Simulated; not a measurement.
**Two states of GaNiF$_{6}$**

```
CELL_PARAMETERS angstrom
2.58269 4.31840 0.01462
-2.51234 4.27778 -0.05062
-2.47769 1.39388 4.46280
ATOMIC_POSITIONS crystal
Ni 0.52340 0.99294 0.54161
Ga 0.00009 0.01937 0.01985
F 0.40901 0.58942 0.21757
F 0.98957 0.12995 0.26365
F 0.84551 0.72906 0.27169
F 0.58858 0.43458 0.76061
F 0.91819 0.86262 0.69033
F 0.21101 0.18272 0.77019
```

Level: PBE; 420 eV; 4×5×4 (shifted by 0.5, 0.5, 0 steps) mesh; cold occupations (width 0.0415 eV); the program, fixed geometry.

State A: no moments (no spin polarisation). State B: Ni1 up, F7 up (collinear spin).

Problem. Which state is lower, and how do they differ?

Solution. State B is lower by 109.0 meV an atom at zero smearing.

| state | free energy (meV/atom) | largest moment in a small sphere (μB) | net moment (μB/cell) | gap on mesh (eV) | pressure (GPa) | largest force (eV/Å) |
| --- | --- | --- | --- | --- | --- | --- |
| A | 108.6 | 0.00 | 0.00 | metal | 3.1 | 7.22 |
| B | 0.0 | 1.75 | 3.00 | 0.03 (under the smearing) | 4.0 | 7.33 |

Origin: a cell with some sites substituted, so it need not be a known compound. Caveats: semilocal functionals often miss the gap of such magnets; the k mesh is coarse if the cell is a metal; atoms or cell far from equilibrium; odd electron count without spin polarisation, so a magnetic state may lie lower.

Of two timed runs behind this (inputs of 8 atoms), the shorter took 41 s of wall time and the longer 2.3 min, on one thread (processor not recorded). The program was a development build.
